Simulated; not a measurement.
Geometry optimisation: input, command and trajectory.

```yaml
crystal:
  lattice:
    - [5.0885050028, 0.0, 0.0]
    - [0.0, 3.0695487403, 0.0]
    - [0.0, 0.0, 5.7231170336]
  atoms:
    - { symbol: Mg, position: [0.995, 0.75, 0.2] }
    - { symbol: Mg, position: [0.005, 0.25, 0.8] }
    - { symbol: Mg, position: [0.505, 0.25, 0.7] }
    - { symbol: Mg, position: [0.495, 0.75, 0.3] }
    - { symbol: H, position: [0.81, 0.75, 0.57] }
    - { symbol: H, position: [0.19, 0.25, 0.43] }
    - { symbol: H, position: [0.69, 0.25, 0.07] }
    - { symbol: H, position: [0.31, 0.75, 0.93] }
basis:
  ecutwfc: 420
kpoints:
  mp_grid: { grid: [4, 6, 4] }
hamiltonian:
  xc: pbe
scf:
  occupations: { method: gaussian, width: 0.1 }
  lower_state_search: "off"
output:
  forces: true
  stress: true
  eigenvalues: true
relax:
  adjacent_minimum: "off"
  f_tol: 0.04
  max_steps: 70
  cell: { stress_tol: 0.4 }
```

```bash
dft run input.yaml --threads 1 --pin off --max-ram 2560MiB --backend cpu --events-out ev --progress --plain --runs-dir out
```

Method: DFT PBE, scalar-relativistic, plane waves, PAW.

Of 19 frames 10 are shown, positions in Å and forces in eV/Å; the SCF threshold varies from step to step. Steps run on the plane waves of an earlier cell, with a Pulay correction in the pressure. The basis is chosen afresh for the last frame, the zero of the energies, and at times for earlier ones too; energy and pressure step there, also at an unchanged geometry. Here that happened at step 15 (-13 meV/atom, 1.0 GPa); the frames before carry an error of that size. The mark taken_back stands on steps that the optimiser undid.

```xyz
8
Lattice="5.0885 0.0000 0.0000 0.0000 3.0695 0.0000 0.0000 0.0000 5.7231" Properties=species:S:1:pos:R:3:forces:R:3 pbc="T T T" step=1 free_energy_over_end_meV_per_atom=459.53 pressure_GPa=9.05
Mg    5.0631    2.3022    1.1446   -0.2163    0.0000    0.9675
Mg    0.0254    0.7674    4.5785    0.2163    0.0000   -0.9675
Mg    2.5697    0.7674    4.0062    0.2163    0.0000    0.9675
Mg    2.5188    2.3022    1.7169   -0.2163    0.0000   -0.9675
H     4.1217    2.3022    3.2622    0.0844    0.0000    0.2426
H     0.9668    0.7674    2.4609   -0.0844    0.0000   -0.2426
H     3.5111    0.7674    0.4006   -0.0844    0.0000    0.2426
H     1.5774    2.3022    5.3225    0.0844    0.0000   -0.2426
8
Lattice="5.5912 0.0000 0.0000 0.0000 3.0535 0.0000 0.0000 0.0000 5.6490" Properties=species:S:1:pos:R:3:forces:R:3 pbc="T T T" step=3 free_energy_over_end_meV_per_atom=280.55 pressure_GPa=2.70
Mg    5.5189    2.2901    1.2865   -0.0626    0.0000    0.4473
Mg    0.0723    0.7634    4.3625    0.0626    0.0000   -0.4473
Mg    2.8678    0.7634    4.1110    0.0626    0.0000    0.4473
Mg    2.7233    2.2901    1.5380   -0.0626    0.0000   -0.4473
H     4.5743    2.2901    3.2669    0.2501    0.0000    0.1234
H     1.0169    0.7634    2.3821   -0.2501    0.0000   -0.1234
H     3.8124    0.7634    0.4424   -0.2501    0.0000    0.1234
H     1.7787    2.2901    5.2066    0.2501    0.0000   -0.1234
8
Lattice="6.0871 0.0000 0.0000 0.0000 3.0500 0.0000 0.0000 0.0000 5.4484" Properties=species:S:1:pos:R:3:forces:R:3 pbc="T T T" step=5 free_energy_over_end_meV_per_atom=185.96 pressure_GPa=2.13
Mg    6.0104    2.2875    1.3358    0.0431    0.0000   -0.0040
Mg    0.0767    0.7625    4.1126   -0.0431    0.0000    0.0040
Mg    3.1203    0.7625    4.0600   -0.0431    0.0000   -0.0040
Mg    2.9668    2.2875    1.3884    0.0431    0.0000    0.0040
H     5.1577    2.2875    3.2032    0.1599    0.0000    0.0010
H     0.9294    0.7625    2.2452   -0.1599    0.0000   -0.0010
H     3.9729    0.7625    0.4790   -0.1599    0.0000    0.0010
H     2.1142    2.2875    4.9694    0.1599    0.0000   -0.0010
8
Lattice="6.5942 0.0000 0.0000 0.0000 3.0853 0.0000 0.0000 0.0000 5.3101" Properties=species:S:1:pos:R:3:forces:R:3 pbc="T T T" step=7 free_energy_over_end_meV_per_atom=137.86 pressure_GPa=0.81
Mg    6.6960    2.3140    1.3087    0.1640    0.0000   -0.0948
Mg   -0.1018    0.7713    4.0014   -0.1640    0.0000    0.0948
Mg    3.1953    0.7713    3.9638   -0.1640    0.0000   -0.0948
Mg    3.3989    2.3140    1.3463    0.1640    0.0000    0.0948
H     5.6614    2.3140    3.0740    0.0382    0.0000   -0.2090
H     0.9328    0.7713    2.2361   -0.0382    0.0000    0.2090
H     4.2299    0.7713    0.4190   -0.0382    0.0000   -0.2090
H     2.3643    2.3140    4.8911    0.0382    0.0000    0.2090
8
Lattice="6.8768 0.0000 0.0000 0.0000 3.1152 0.0000 0.0000 0.0000 5.0515" Properties=species:S:1:pos:R:3:forces:R:3 pbc="T T T" step=9 free_energy_over_end_meV_per_atom=45.06 pressure_GPa=-2.65
Mg    7.5148    2.3364    1.2310    0.0565    0.0000   -0.2670
Mg   -0.6380    0.7788    3.8205   -0.0565    0.0000    0.2670
Mg    2.8005    0.7788    3.7567   -0.0565    0.0000   -0.2670
Mg    4.0764    2.3364    1.2948    0.0565    0.0000    0.2670
H     5.8794    2.3364    2.6598    0.0240    0.0000   -0.2817
H     0.9974    0.7788    2.3917   -0.0240    0.0000    0.2817
H     4.4359    0.7788    0.1341   -0.0240    0.0000   -0.2817
H     2.4410    2.3364    4.9174    0.0240    0.0000    0.2817
8
Lattice="6.6202 0.0000 0.0000 0.0000 3.1896 0.0000 0.0000 0.0000 5.0572" Properties=species:S:1:pos:R:3:forces:R:3 pbc="T T T" step=11 free_energy_over_end_meV_per_atom=71.62 pressure_GPa=-1.85 taken_back
Mg    7.2876    2.3922    1.1633    0.3988    0.0000    0.0799
Mg   -0.6674    0.7974    3.8939   -0.3988    0.0000   -0.0799
Mg    2.6427    0.7974    3.6919   -0.3988    0.0000    0.0799
Mg    3.9775    2.3922    1.3653    0.3988    0.0000   -0.0799
H     5.8714    2.3922    2.4352   -0.8042    0.0000    0.2758
H     0.7488    0.7974    2.6220    0.8042    0.0000   -0.2758
H     4.0589    0.7974   -0.0934    0.8042    0.0000    0.2758
H     2.5613    2.3922    5.1506   -0.8042    0.0000   -0.2758
8
Lattice="6.5427 0.0000 0.0000 0.0000 3.1192 0.0000 0.0000 0.0000 4.7991" Properties=species:S:1:pos:R:3:forces:R:3 pbc="T T T" step=13 free_energy_over_end_meV_per_atom=19.82 pressure_GPa=1.55 taken_back
Mg    7.2252    2.3394    1.1384    0.0528    0.0000    0.0167
Mg   -0.6826    0.7798    3.6607   -0.0528    0.0000   -0.0167
Mg    2.5887    0.7798    3.5379   -0.0528    0.0000    0.0167
Mg    3.9539    2.3394    1.2611    0.0528    0.0000   -0.0167
H     5.5844    2.3394    2.4059    0.1175    0.0000   -0.0072
H     0.9582    0.7798    2.3932   -0.1175    0.0000    0.0072
H     4.2295    0.7798    0.0064   -0.1175    0.0000   -0.0072
H     2.3131    2.3394    4.7927    0.1175    0.0000    0.0072
8
Lattice="6.6083 0.0000 0.0000 0.0000 3.1400 0.0000 0.0000 0.0000 4.8492" Properties=species:S:1:pos:R:3:forces:R:3 pbc="T T T" step=15 free_energy_over_end_meV_per_atom=4.13 pressure_GPa=0.95
Mg    7.3249    2.3550    1.1446   -0.0010    0.0000    0.0019
Mg   -0.7166    0.7850    3.7046    0.0010    0.0000   -0.0019
Mg    2.5875    0.7850    3.5692    0.0010    0.0000    0.0019
Mg    4.0208    2.3550    1.2800   -0.0010    0.0000   -0.0019
H     5.6799    2.3550    2.4338    0.0020    0.0000   -0.0121
H     0.9284    0.7850    2.4155   -0.0020    0.0000    0.0121
H     4.2325    0.7850    0.0092   -0.0020    0.0000   -0.0121
H     2.3758    2.3550    4.8401    0.0020    0.0000    0.0121
8
Lattice="6.7673 0.0000 0.0000 0.0000 3.1217 0.0000 0.0000 0.0000 4.8288" Properties=species:S:1:pos:R:3:forces:R:3 pbc="T T T" step=17 free_energy_over_end_meV_per_atom=0.79 pressure_GPa=0.39
Mg    7.4943    2.3413    1.1351   -0.0095    0.0000   -0.0099
Mg   -0.7270    0.7804    3.6937    0.0095    0.0000    0.0099
Mg    2.6566    0.7804    3.5495    0.0095    0.0000   -0.0099
Mg    4.1107    2.3413    1.2793   -0.0095    0.0000    0.0099
H     5.8154    2.3413    2.4078   -0.0037    0.0000    0.0027
H     0.9519    0.7804    2.4211    0.0037    0.0000   -0.0027
H     4.3356    0.7804   -0.0067    0.0037    0.0000    0.0027
H     2.4317    2.3413    4.8355   -0.0037    0.0000   -0.0027
8
Lattice="6.8685 0.0000 0.0000 0.0000 3.1103 0.0000 0.0000 0.0000 4.8218" Properties=species:S:1:pos:R:3:forces:R:3 pbc="T T T" step=19 free_energy_over_end_meV_per_atom=0.00 pressure_GPa=0.05
Mg    7.5968    2.3327    1.1259   -0.0002    0.0000    0.0091
Mg   -0.7283    0.7776    3.6959    0.0002    0.0000   -0.0091
Mg    2.7059    0.7776    3.5368    0.0002    0.0000    0.0091
Mg    4.1625    2.3327    1.2850   -0.0002    0.0000   -0.0091
H     5.8988    2.3327    2.4001   -0.0024    0.0000    0.0087
H     0.9696    0.7776    2.4217    0.0024    0.0000   -0.0087
H     4.4039    0.7776   -0.0108    0.0024    0.0000    0.0087
H     2.4646    2.3327    4.8326   -0.0024    0.0000   -0.0087
```

The start puts this composition into another compound's structure type, which needn't suit it. At the end the space group is Pnma (tolerance 0.05 Å).

Time: 82 s on 1 thread of Arm Neoverse V2, on a shared host, peak memory 0.38 GiB.

The k mesh is coarse.